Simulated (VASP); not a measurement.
# Nb3P2 (an interface model) in VASP: relaxation of the atoms with PBEsol+D3(BJ)

Aim: the relaxation of the atoms of Nb3P2 (an interface model) with PBEsol+D3(BJ).

Everything below comes from runs of VASP 6.6.1. Logs are shortened: lines on timing, memory, paths and dates and some standing lists are left out, and cuts for length are marked.

### Step 1. The crystal as given

The cell holds a interface, 10 atoms: a = 3.227 Å, b = 4.564 Å, c = 23.564 Å, α = 90.00°, β = 90.00°, γ = 90.00°.

The cell was built by a generator and needn't be a form met in nature.

### Step 2. Relaxation of the atoms, PBEsol+D3(BJ)

The input, INCAR:

```
SYSTEM = Nb3P2
ALGO = Normal ; DIPOL = 0.5 0.5 0.500
EDIFF = 1E-6 ; EDIFFG = -0.02
ENCUT = 520 ; GGA = PS
IBRION = 2 ; IDIPOL = 3
ISIF = 2 ; ISMEAR = 1
IVDW = 12 ; KPAR = 4
LASPH = .True. ; LCHARG = .False.
LDIPOL = .True. ; LREAL = .False.
LWAVE = .False. ; NELM = 120
NSW = 90 ; PREC = Accurate
SIGMA = 0.1
```

The input, KPOINTS:

```
k-points
0
Gamma
  10 7 1
  0 0 0
```

The input, POSCAR:

```
Nb3P2
1.0
    1.8633749200      2.6352100400      0.0000000000
   -3.7267498400      2.6352100400      0.0000000000
    0.0000000000      0.0000000000     23.5643390700
Nb P
6 4
Selective dynamics
Direct
    0.0000000000      0.0000000000      0.2970590400  F F F
    0.5000000000      0.5000000000      0.2970590400  F F F
    0.5000000000      1.0000000000      0.3939053900  T T T
    0.0000000000      0.5000000000      0.3939053900  T T T
    0.0000000000      1.0000000000      0.4907559300  T T T
    0.5000000000      0.5000000000      0.4907559300  T T T
    0.5000000000      0.5900000000      0.6138232400  T T T
    0.0000000000      0.9100000000      0.6138232400  T T T
    0.0000000000      0.0900000000      0.7029409600  T T T
    0.5000000000      0.4100000000      0.7029409600  T T T
```

Potentials or basis: VASP PAW PBE potentials, release 64 (Nb_sv, P).

Run with:

```sh
cat potpaw_PBE.64/Nb_sv/POTCAR potpaw_PBE.64/P/POTCAR > POTCAR
mpirun -np 4 vasp_std > vasp.out
```

OUTCAR:

```text
SYSTEM = Nb3P2
   EDIFF = 1E-6
   EDIFFG = -0.02
   ENCUT = 520
   GGA = PS
   IBRION = 2
   ISIF = 2
   ISMEAR = 1
   IVDW = 12
   LASPH = .True.
   LREAL = .False.
   NELM = 120
   NSW = 90
   PREC = Accurate
 IVDW          = 12

 ion  position               nearest neighbor table
   1  0.000  0.000  0.297-   3 2.80   3 2.80   2 2.80   2 2.80   2 2.80   2 2.80
   2  0.500  0.500  0.297-   4 2.80   4 2.80   1 2.80   1 2.80   1 2.80   1 2.80
   3  0.500  0.000  0.394-   1 2.80   1 2.80   4 2.80   4 2.80   4 2.80   4 2.80   5 2.80   5 2.80

   4  0.000  0.500  0.394-   2 2.80   2 2.80   3 2.80   3 2.80   3 2.80   3 2.80   6 2.80   6 2.80

   5  0.000  0.000  0.491-   6 2.80   6 2.80   6 2.80   6 2.80   3 2.80   3 2.80   8 2.93
   6  0.500  0.500  0.491-   5 2.80   5 2.80   5 2.80   5 2.80   4 2.80   4 2.80   7 2.93
   7  0.500  0.590  0.614-   8 2.18   8 2.18  10 2.25   6 2.93
   8  0.000  0.910  0.614-   7 2.18   7 2.18   9 2.25   5 2.93
   9  0.000  0.090  0.703-  10 2.18  10 2.18   8 2.25
  10  0.500  0.410  0.703-   9 2.18   9 2.18   7 2.25

  LATTYP: Found a simple orthorhombic cell.
 ALAT       =     3.2274599993
 B/A-ratio  =     1.4142135702
 C/A-ratio  =     7.3012025168

  Lattice vectors:

 A1 = (   1.8633749200,   2.6352100400,   0.0000000000)
 A2 = (  -3.7267498400,   2.6352100400,   0.0000000000)
 A3 = (   0.0000000000,   0.0000000000,  23.5643390700)

Analysis of symmetry for initial positions (statically):
=====================================================================
 Subroutine PRICEL returns:
 Original cell was already a primitive cell.

 Routine SETGRP: Setting up the symmetry group for a
 simple orthorhombic supercell.

 Subroutine GETGRP returns: Found  4 space group operations
 (whereof  2 operations were pure point group operations)
 out of a pool of  8 trial point group operations.

The static configuration has the point symmetry C_1h.
 The point group associated with its full space group is C_2v.

Analysis of symmetry for dynamics (positions and initial velocities):
=====================================================================
 Subroutine PRICEL returns:
 Original cell was already a primitive cell.

 Routine SETGRP: Setting up the symmetry group for a
 simple orthorhombic supercell.

 Subroutine GETGRP returns: Found  4 space group operations
 (whereof  2 operations were pure point group operations)
 out of a pool of  8 trial point group operations.

The dynamic configuration has the point symmetry C_1h.
 The point group associated with its full space group is C_2v.

Analysis of constrained symmetry for selective dynamics:
[... 147 lines left out ...]
     AMIX_MAG =   1.60;   BMIX_MAG =  1.00
  volume/ion in A,a.u.               =      34.71       234.25
  Fermi-wavevector in a.u.,A,eV,Ry     =   1.073955  2.029481 15.692686  1.153380
  Thomas-Fermi vector in A             =   2.209770
   LORBIT       =      0    0 simple, 1 ext, 2 COOP (PROOUT), +10 PAW based schemes
   GGA     = PS    functional components
   LHFCALC =     F    Hartree Fock is set to
   AEXX    =    0.0000 exact exchange contribution
   IVDW    =    12    specifies the selected vdW correction
   LEPSILON=     F    determine dielectric tensor
   LRPA    =     F    only Hartree local field effects (RPA)
 conjugate gradient relaxation of ions
 non-spin polarized calculation
 Methfessel and Paxton  Order N= 1 SIGMA  =   0.10
  energy-cutoff  :      520.00
  volume of cell :      347.13
 maximum number of plane-waves:      9416
   NGX = 13   NGY = 17   NGZ = 87

--------------------------------------- Ionic step        1  -------------------------------------------

 number of electron      97.9999997 magnetization

 Free energy of the ion-electron system (eV)
  ---------------------------------------------------
  ext. energy  EPLUGINS =         0.00000000
  ---------------------------------------------------
  free energy    TOTEN  =       -85.58327728 eV

  energy without entropy =      -85.57973008  energy(sigma->0) =      -85.58209488

------------------------ aborting loop because EDIFF is reached ----------------------------------------

 Edisp (eV)   -4.45164

 E8    (eV) :    -3.0893
[... 129 lines left out ...]
  FREE ENERGIE OF THE ION-ELECTRON SYSTEM (eV)
  ---------------------------------------------------
  free  energy   TOTEN  =       -90.2996062758 eV

  energy  without entropy=      -90.2967887005  energy(sigma->0) =      -90.29866708

 vacuum level on the upper side and lower side of the slab       (xc-potential included)        -0.067         0.058

 dipolmoment           0.000000      0.000000      0.002784 electrons x Angstroem

[... ionic steps 4 to 20 ...]

--------------------------------------- Ionic step       21  -------------------------------------------

 number of electron      97.9999996 magnetization

------------------------ aborting loop because EDIFF is reached ----------------------------------------
[... 91 lines left out ...]
--------------------------------------- Ionic step       23  -------------------------------------------

 number of electron      97.9999996 magnetization

 dipolmoment           0.000000      0.000000     -0.005904 electrons x Angstroem

 Free energy of the ion-electron system (eV)
  ---------------------------------------------------
  ext. energy  EPLUGINS =         0.00000000
  ---------------------------------------------------
  free energy    TOTEN  =       -86.03869155 eV

  energy without entropy =      -86.03725675  energy(sigma->0) =      -86.03821328

 E-fermi :   2.8166     XC(G=0):  -6.6077

 val. band max:        2.8158246049   @ k =   0.2000   0.4286   0.0000
 cond. band min:       2.8344481466   @ k =   0.0000   0.1429   0.0000
 fundamental gap:      0.0186235417
 Fermi energy:         2.8166207580

 k-point     1 :       0.0000    0.0000    0.0000
  band No.  band energies     occupation
      1     -51.6872      2.00000
      2     -51.5516      2.00000
      3     -51.4009      2.00000
      4     -51.3038      2.00000
      5     -51.2629      2.00000
      6     -51.0503      2.00000
[... 1453 lines left out ...]
     57       5.7624      0.00000
     58       5.7624      0.00000

------------------------ aborting loop because EDIFF is reached ----------------------------------------

 vacuum level on the upper side and lower side of the slab       (xc-potential included)        -0.040        -0.055

 Edisp (eV)   -4.59877

 E8    (eV) :    -3.1910

  FORCE on cell =-STRESS in cart. coord.  units (eV):
  Direction    XX          YY          ZZ          XY          YZ          ZX
  --------------------------------------------------------------------------------------
  -------------------------------------------------------------------------------------
  Total      -6.65348    -5.96244    -0.42749     0.97727     0.00000     0.00000
  in kB     -30.70911   -27.51963    -1.97306     4.51060     0.00000     0.00000
  external pressure =      -20.07 kB  Pullay stress =        0.00 kB
[... 25 lines left out ...]
  FREE ENERGIE OF THE ION-ELECTRON SYSTEM (eV)
  ---------------------------------------------------
  free  energy   TOTEN  =       -90.6374572540 eV

  energy  without entropy=      -90.6360224585  energy(sigma->0) =      -90.63697899

 reached required accuracy - stopping structural energy minimisation

 vacuum level on the upper side and lower side of the slab         7.357         7.337
```

CONTCAR:

```text
Nb3P2
   1.00000000000000
     1.8633749200000000    2.6352100400000000    0.0000000000000000
    -3.7267498400000001    2.6352100400000000    0.0000000000000000
     0.0000000000000000    0.0000000000000000   23.5643390699999991
  Nb              P
     6     4
Selective dynamics
Direct
     0.0000000000000000    0.0000000000000000    0.2970590400000006   F   F   F
     0.5000000000000000    0.5000000000000000    0.2970590400000006   F   F   F
     0.5000000000000000    0.9987521140445140    0.3921859768573357   T   T   T
     0.0000000000000000    0.5012478859554860    0.3921859768573357   T   T   T
     0.0000000000000000    0.0089783075270873    0.4909133890628448   T   T   T
     0.5000000000000000    0.4910216924729124    0.4909133890628448   T   T   T
     0.5000000000000000    0.5846051532176992    0.5959639295263595   T   T   T
     0.0000000000000000    0.9153948467823008    0.5959639295263595   T   T   T
     0.0000000000000000    0.0879591687403926    0.6858626211597837   T   T   T
     0.5000000000000000    0.4120408312596074    0.6858626211597837   T   T   T

  0.00000000E+00  0.00000000E+00  0.00000000E+00
  0.00000000E+00  0.00000000E+00  0.00000000E+00
  0.00000000E+00  0.00000000E+00  0.00000000E+00
  0.00000000E+00  0.00000000E+00  0.00000000E+00
  0.00000000E+00  0.00000000E+00  0.00000000E+00
  0.00000000E+00  0.00000000E+00  0.00000000E+00
  0.00000000E+00  0.00000000E+00  0.00000000E+00
  0.00000000E+00  0.00000000E+00  0.00000000E+00
  0.00000000E+00  0.00000000E+00  0.00000000E+00
  0.00000000E+00  0.00000000E+00  0.00000000E+00
```

It took 32 min on 4 MPI ranks of Intel Xeon 6975P-C (Granite Rapids), shared host; peak memory 0.68 GiB.

Results:

| Quantity | Value |
| --- | --- |
| Free energy | -90.6375 eV |
| Energy gained by relaxing | 60.3 meV/atom |
| Ionic steps | 23 |
| Band gap on the k mesh | none (metal or under the smearing width) |
| Dispersion energy per atom | -0.460 eV |

Step by step:
| step | energy change (eV) | largest force (eV/Å) | pressure (GPa) |
| --- | --- | --- | --- |
| 1 | 0.0000 | 1.2836 | -2.96 |
| 2 | -0.1912 | 0.7635 | -3.84 |
| 3 | -0.2647 | 0.9028 | -4.61 |
| 4 | -0.3643 | 0.5591 | -4.55 |
| 5 | -0.3737 | 0.5826 | -4.47 |
| 6 | -0.4324 | 0.4662 | -4.22 |
| 7 | -0.4565 | 0.5675 | -3.87 |
| 8 | -0.4910 | 0.4717 | -3.87 |
| 9 | -0.4948 | 0.4896 | -3.85 |
| 10 | -0.5109 | 0.4742 | -3.83 |
| 11 | -0.5163 | 0.4585 | -3.80 |
| 12 | -0.5297 | 0.4193 | -3.58 |
| 13 | -0.5400 | 0.3556 | -3.13 |
| 14 | -0.5471 | 0.3397 | -3.06 |
| 15 | -0.5654 | 0.3037 | -2.83 |
| 16 | -0.5872 | 0.3081 | -2.35 |
| 17 | -0.5619 | 0.5705 | -1.23 |
| 18 | -0.5898 | 0.3466 | -2.10 |
| 19 | -0.6002 | 0.1343 | -2.08 |
| 20 | -0.6014 | 0.0905 | -2.07 |
| 21 | -0.6024 | 0.0734 | -2.03 |
| 22 | -0.6024 | 0.0741 | -2.02 |
| 23 | -0.6025 | 0.0759 | -2.01 |

Final structure:
```
Nb P
1.0
     1.86337    2.63521    0.00000
    -3.72675    2.63521    0.00000
     0.00000    0.00000   23.56434
Nb P
6 4
Direct
  0.00000 0.00000 0.29706
  0.50000 0.50000 0.29706
  0.50000 0.99875 0.39219
  0.00000 0.50125 0.39219
  0.00000 0.00898 0.49091
  0.50000 0.49102 0.49091
  0.50000 0.58461 0.59596
  0.00000 0.91539 0.59596
  0.00000 0.08796 0.68586
  0.50000 0.41204 0.68586
```

Caveat: the PAW data sets were made with another functional, which shifts forces and pressure a little.
